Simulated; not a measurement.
**Bands of BiRh**

```
Rh Bi
1.0
     0.00000    3.05313    3.05313
     3.05313    0.00000    3.05313
     3.05313    3.05313    0.00000
Rh Bi
1 1
Direct
  0.00000 0.00000 0.00000
  0.25000 0.25000 0.25000
```

Atoms are numbered in the order listed.

The structure comes from a relaxation in the same program, started in the zincblende type, and has space group F-43m. Whether it is a known phase or the ground state wasn't checked.

Spin–orbit coupling is left out, though it moves levels of the heavy atoms by tenths of an eV or more.

Method: DFT, r2SCAN, all-electron LAPW, scalar-relativistic.

Numerical set-up: a Γ-centred 9×9×9 k mesh, Fermi–Dirac smearing of 0.05 eV, basis error target 1 meV/atom, no spin polarisation.

Points in fractions of the reciprocal vectors of this cell: Γ (0, 0, 0), X (-0.5, -0.5, 0), U (-0.375, -0.375, 0.25), K (-0.375, 0, 0.375), L (0, 0, 0.5), W (-0.5, -0.25, 0.25). The path joins them by straight lines in the order Γ–X–U–K–Γ–L–W–X; legs that retrace an earlier one aren't tabulated. Energies are in eV from the Fermi level.

Q: Metal or insulator at this level of theory?

A: No gap opens: metallic or semimetallic.

Q: Tabulate bands 35 to 40, counted from the lowest band of the run, along the path.

A: 
```json
{"k (1/Å)": "0.00", "point": "Γ", "band 35": "-1.70", "band 36": "-1.70", "band 37": "3.48", "band 38": "4.50", "band 39": "4.50", "band 40": "4.50"}
{"k (1/Å)": "0.21", "point": "", "band 35": "-1.74", "band 36": "-1.69", "band 37": "2.86", "band 38": "3.80", "band 39": "3.80", "band 40": "5.23"}
{"k (1/Å)": "0.41", "point": "", "band 35": "-1.84", "band 36": "-1.67", "band 37": "1.91", "band 38": "2.55", "band 39": "2.55", "band 40": "5.45"}
{"k (1/Å)": "0.62", "point": "", "band 35": "-1.91", "band 36": "-1.65", "band 37": "0.79", "band 38": "1.36", "band 39": "1.36", "band 40": "5.01"}
{"k (1/Å)": "0.82", "point": "", "band 35": "-1.82", "band 36": "-1.63", "band 37": "-0.31", "band 38": "0.44", "band 39": "0.44", "band 40": "4.82"}
{"k (1/Å)": "1.03", "point": "X", "band 35": "-1.64", "band 36": "-1.62", "band 37": "-0.90", "band 38": "0.06", "band 39": "0.06", "band 40": "4.78"}
{"k (1/Å)": "1.10", "point": "", "band 35": "-1.63", "band 36": "-1.62", "band 37": "-0.94", "band 38": "0.03", "band 39": "0.10", "band 40": "4.85"}
{"k (1/Å)": "1.17", "point": "", "band 35": "-1.63", "band 36": "-1.60", "band 37": "-1.07", "band 38": "-0.06", "band 39": "0.21", "band 40": "5.01"}
{"k (1/Å)": "1.25", "point": "", "band 35": "-1.64", "band 36": "-1.64", "band 37": "-1.18", "band 38": "-0.15", "band 39": "0.38", "band 40": "5.17"}
{"k (1/Å)": "1.32", "point": "", "band 35": "-1.79", "band 36": "-1.66", "band 37": "-1.16", "band 38": "-0.23", "band 39": "0.61", "band 40": "5.30"}
{"k (1/Å)": "1.39", "point": "U", "band 35": "-1.91", "band 36": "-1.68", "band 37": "-1.05", "band 38": "-0.30", "band 39": "0.88", "band 40": "5.41"}
{"k (1/Å)": "1.52", "point": "", "band 35": "-1.89", "band 36": "-1.66", "band 37": "-1.01", "band 38": "-0.33", "band 39": "0.90", "band 40": "5.81"}
{"k (1/Å)": "1.64", "point": "", "band 35": "-1.86", "band 36": "-1.58", "band 37": "-1.03", "band 38": "-0.35", "band 39": "0.81", "band 40": "6.72"}
{"k (1/Å)": "1.77", "point": "", "band 35": "-1.86", "band 36": "-1.58", "band 37": "-1.03", "band 38": "-0.35", "band 39": "0.81", "band 40": "6.72"}
{"k (1/Å)": "1.90", "point": "", "band 35": "-1.89", "band 36": "-1.66", "band 37": "-1.01", "band 38": "-0.33", "band 39": "0.90", "band 40": "5.81"}
{"k (1/Å)": "2.02", "point": "K", "band 35": "-1.91", "band 36": "-1.68", "band 37": "-1.05", "band 38": "-0.30", "band 39": "0.88", "band 40": "5.41"}
{"k (1/Å)": "2.24", "point": "", "band 35": "-1.75", "band 36": "-1.75", "band 37": "-0.67", "band 38": "-0.20", "band 39": "1.84", "band 40": "5.82"}
{"k (1/Å)": "2.46", "point": "", "band 35": "-1.80", "band 36": "-1.61", "band 37": "0.00", "band 38": "0.62", "band 39": "2.90", "band 40": "6.20"}
{"k (1/Å)": "2.68", "point": "", "band 35": "-1.79", "band 36": "-1.68", "band 37": "1.23", "band 38": "1.99", "band 39": "3.81", "band 40": "5.69"}
{"k (1/Å)": "2.90", "point": "", "band 35": "-1.73", "band 36": "-1.70", "band 37": "2.61", "band 38": "3.63", "band 39": "4.35", "band 40": "4.90"}
{"k (1/Å)": "3.11", "point": "Γ", "band 35": "-1.70", "band 36": "-1.70", "band 37": "3.48", "band 38": "4.50", "band 39": "4.50", "band 40": "4.50"}
{"k (1/Å)": "3.29", "point": "", "band 35": "-1.71", "band 36": "-1.71", "band 37": "2.79", "band 38": "4.25", "band 39": "4.25", "band 40": "4.63"}
{"k (1/Å)": "3.47", "point": "", "band 35": "-1.73", "band 36": "-1.73", "band 37": "1.40", "band 38": "3.69", "band 39": "3.69", "band 40": "4.78"}
{"k (1/Å)": "3.65", "point": "", "band 35": "-1.72", "band 36": "-1.72", "band 37": "0.05", "band 38": "3.12", "band 39": "3.12", "band 40": "4.81"}
{"k (1/Å)": "3.83", "point": "", "band 35": "-1.67", "band 36": "-1.67", "band 37": "-0.94", "band 38": "2.69", "band 39": "2.69", "band 40": "4.77"}
{"k (1/Å)": "4.01", "point": "L", "band 35": "-1.63", "band 36": "-1.63", "band 37": "-1.31", "band 38": "2.52", "band 39": "2.52", "band 40": "4.74"}
{"k (1/Å)": "4.15", "point": "", "band 35": "-1.65", "band 36": "-1.62", "band 37": "-1.31", "band 38": "1.99", "band 39": "2.35", "band 40": "5.22"}
{"k (1/Å)": "4.30", "point": "", "band 35": "-1.71", "band 36": "-1.60", "band 37": "-1.27", "band 38": "1.08", "band 39": "1.87", "band 40": "5.95"}
{"k (1/Å)": "4.44", "point": "", "band 35": "-1.83", "band 36": "-1.58", "band 37": "-1.15", "band 38": "0.22", "band 39": "1.23", "band 40": "6.61"}
{"k (1/Å)": "4.59", "point": "", "band 35": "-1.82", "band 36": "-1.55", "band 37": "-1.00", "band 38": "-0.52", "band 39": "0.67", "band 40": "7.26"}
{"k (1/Å)": "4.73", "point": "W", "band 35": "-1.68", "band 36": "-1.35", "band 37": "-1.11", "band 38": "-0.87", "band 39": "0.45", "band 40": "7.57"}
{"k (1/Å)": "4.84", "point": "", "band 35": "-1.68", "band 36": "-1.33", "band 37": "-1.24", "band 38": "-0.71", "band 39": "0.42", "band 40": "6.85"}
{"k (1/Å)": "4.94", "point": "", "band 35": "-1.66", "band 36": "-1.40", "band 37": "-1.27", "band 38": "-0.45", "band 39": "0.36", "band 40": "6.03"}
{"k (1/Å)": "5.04", "point": "", "band 35": "-1.64", "band 36": "-1.53", "band 37": "-1.14", "band 38": "-0.20", "band 39": "0.25", "band 40": "5.37"}
{"k (1/Å)": "5.14", "point": "", "band 35": "-1.63", "band 36": "-1.61", "band 37": "-0.98", "band 38": "-0.01", "band 39": "0.13", "band 40": "4.93"}
{"k (1/Å)": "5.25", "point": "X", "band 35": "-1.64", "band 36": "-1.62", "band 37": "-0.90", "band 38": "0.06", "band 39": "0.06", "band 40": "4.78"}
```

Run time: the run behind this (2 atoms in its input) took 24 s of wall time on one thread of Intel Xeon 6975P-C (Granite Rapids). Command: `dft run input.yaml --threads 1 --pin off --max-ram 2048MiB --backend cpu --events-out ev --progress --plain --runs-dir out`. The host was shared, and the program was a development build.
